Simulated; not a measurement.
Put MgZn2O3 in I4/mmm (No. 139): Mg on 2a; Zn on 4e; O on 2b and 4e. The guess for MgZn2O3 was proposed by analogy with related compounds.

The calculation used an electronic-structure code, DFT PBE, scalar-relativistic, plane waves, PAW. Cutoff 420 eV, Γ-centred mesh, Gaussian smearing, no spin polarisation.

Formation energies are uncorrected and refer to the elements' standard structures at the same level (O₂ as a molecule).

Problem. Predict the relaxed structure.

Solution.

Space group I4/mmm (No. 139). a = 3.048 Å, b = 3.048 Å, c = 12.900 Å, α = 90.00°, β = 90.00°, γ = 90.00°
```csv
atom,site,symmetry,x,y,z
Mg,2a,4/mmm,0.0000,0.0000,0.0000
Zn,4e,4mm,0.0000,0.0000,0.3327
O,2b,4/mmm,0.5000,0.5000,0.0000
O,4e,4mm,0.5000,0.5000,0.3346
```

Mg is surrounded by 6 O at 2.13–2.16 Å; around Zn lie 6 O at 2.16 Å; around O on a site of symmetry 4/mmm lie 4 Mg at 2.16 Å and 2 Zn at 2.16 Å; O on a site of symmetry 4mm has 1 Mg at 2.13 Å and 5 Zn at 2.16 Å. Another local minimum with the same sites may exist.

Problem. Where does its energy lie, and is it a metal?

Solution. The energy over the elements is −1.746 eV/atom and the gap on the 12×12×12 mesh of the 6-atom cell is 1.44 eV.

The last run used Gaussian smearing of 0.02 eV. Kohn–Sham gaps at this level usually fall short of measured ones. A structure relaxed within its symmetry needn't be a true minimum. Another cell of the same search, in Cmc2_1, lies 83 meV/atom lower, so this cell isn't the stable form at this level.

Run times: 3 of the runs behind this (PBE cell relaxation; inputs of 6 to 12 atoms) needed 13 s to 4.8 min of wall time each, on one thread of Intel Xeon Platinum 8259CL (Skylake/Cascade Lake). Launch command: `dft run input.yaml --threads 1 --pin off --max-ram 2560MiB --backend cpu --events-out ev --progress --plain --runs-dir out`. The hosts were shared, and the program was a development build.
